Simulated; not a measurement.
# Forms of Cd₃SnS₄: one energy to predict

Theory: DFT PBE, scalar-relativistic, plane waves, PAW. All cells share a 420 eV cutoff and Γ-centred k meshes spaced at most about 0.3 Å⁻¹ (about 0.25 or finer for metals, 2π included). No spin polarisation.

All energies are static (0 K, no zero-point motion). Rows are sorted by volume; energies count from the lowest form computed. Coordination counts S atoms around Cd and Sn (those within 1.25 times the shortest such distance or 1.15 times the sum of covalent radii). The table shows 5 of 6 forms computed.

```
row    form    source  atoms  coordination  V (Å³/atom)  gap on mesh (eV)  ΔE (meV/atom)
  1   Pm-3m  invented      8    Cd 6, Sn 6         21.7                 0             33
  2  I4/mmm  invented      8    Cd 6, Sn 6         21.7                 0              ?
  3    Pmmm  invented      8    Cd 6, Sn 6         21.7                 0             31
  4   P-6m2  invented      8    Cd 5, Sn 5         26.1                 0             47
  5   I-42m  invented      8    Cd 4, Sn 4         28.0              1.33              0
```

The cell of row 2:

```cif
data_structure
_symmetry_space_group_name_H-M 'I4/mmm'
_symmetry_Int_Tables_number 139
_cell_length_a 5.6035
_cell_length_b 5.6035
_cell_length_c 11.0762
_cell_angle_alpha 90.000
_cell_angle_beta 90.000
_cell_angle_gamma 90.000
_cell_volume 347.78
loop_
_atom_site_label
_atom_site_type_symbol
_atom_site_symmetry_multiplicity
_atom_site_Wyckoff_symbol
_atom_site_fract_x
_atom_site_fract_y
_atom_site_fract_z
_atom_site_occupancy
Cd1 Cd 2 b 0.50000 0.50000 0.00000 1
Cd2 Cd 4 d 0.00000 0.50000 0.25000 1
Sn1 Sn 2 a 0.00000 0.00000 0.00000 1
S1 S 4 c 0.50000 0.00000 0.00000 1
S2 S 4 e 0.00000 0.00000 0.25832 1
```

Question: Estimate the missing energy, and say where the row ranks.

Answer: 29 meV/atom, which puts it above row 5 and level, within the accuracy, with row 3. Counting S atoms around Cd and Sn, row 2 has Cd 6, Sn 6 and the lowest form (row 5) has Cd 4, Sn 4.

An observed structure of this formula, if there is one, may be missing.

The k mesh leaves some 4 meV/atom of noise in the energy of each metallic cell. Kohn–Sham gaps at this level usually fall short of measured ones. The zero gap of I4/mmm, Pmmm, Pm-3m, P-6m2 may come from the functional, which often closes small gaps. Cells relaxed within their symmetry can be saddle points. Some candidate types were left out of the draw beforehand, so a known form may be missing.
